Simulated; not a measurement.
## MgTl: relaxed-ion elastic tensor

These are results of DFT PBE, scalar-relativistic, plane waves, PAW, not measurements. Settings: 420 eV plane-wave cutoff, Γ-centred 8×10×8 mesh, Gaussian smearing of 0.10 eV. No spin polarisation.

Equilibrium structure at this level:
```yaml
crystal:
  lattice:
    - [5.18848, 0.00000, 0.00000]
    - [0.00000, 3.72491, 0.00000]
    - [0.00000, 0.00000, 5.19033]
  atoms:
    - { symbol: Mg, position: [0.25000, 0.00000, 0.74989] }
    - { symbol: Mg, position: [0.75000, 0.00000, 0.25011] }
    - { symbol: Tl, position: [0.25000, 0.50000, 0.24992] }
    - { symbol: Tl, position: [0.75000, 0.50000, 0.75008] }
```

The cell was found by a structure search, and a cell as deposited in COD relaxes into it. In a metal, frequencies and elastic constants depend on the k mesh and the smearing, soft modes and shear constants most. Spin–orbit coupling is left out, which matters for heavy elements.

Question: Give the relaxed-ion elastic constants (GPa, Voigt order xx yy zz yz xz xy, on the Cartesian axes of the cell above).

Answer:
```
49.1 26.0 26.7  0.0  0.0  0.0
25.8 51.9 25.4  0.0  0.0  0.0
26.6 25.6 49.5  0.0  0.0  0.0
 0.0  0.0  0.0  8.8  0.0  0.0
 0.0  0.0  0.0  0.0 -1.6  0.0
 0.0  0.0  0.0  0.0  0.0  8.9
```

Question: Is the crystal stable against homogeneous strain?

Answer: Too close to call: the least eigenvalue is -1.6 GPa, within what the k mesh leaves open in a metal.

Time and hardware: the PBE elastic-constant run behind this (4 atoms in its input) needed 12 min of wall time on one thread of Intel Xeon Platinum 8259CL (Skylake/Cascade Lake), with a peak memory of 0.86 GiB. Launch command: `dft run input.yaml --threads 1 --pin off --max-ram 2560MiB --backend cpu --events-out ev --progress --plain --runs-dir out`. The host was shared with other jobs. The program was a development build.
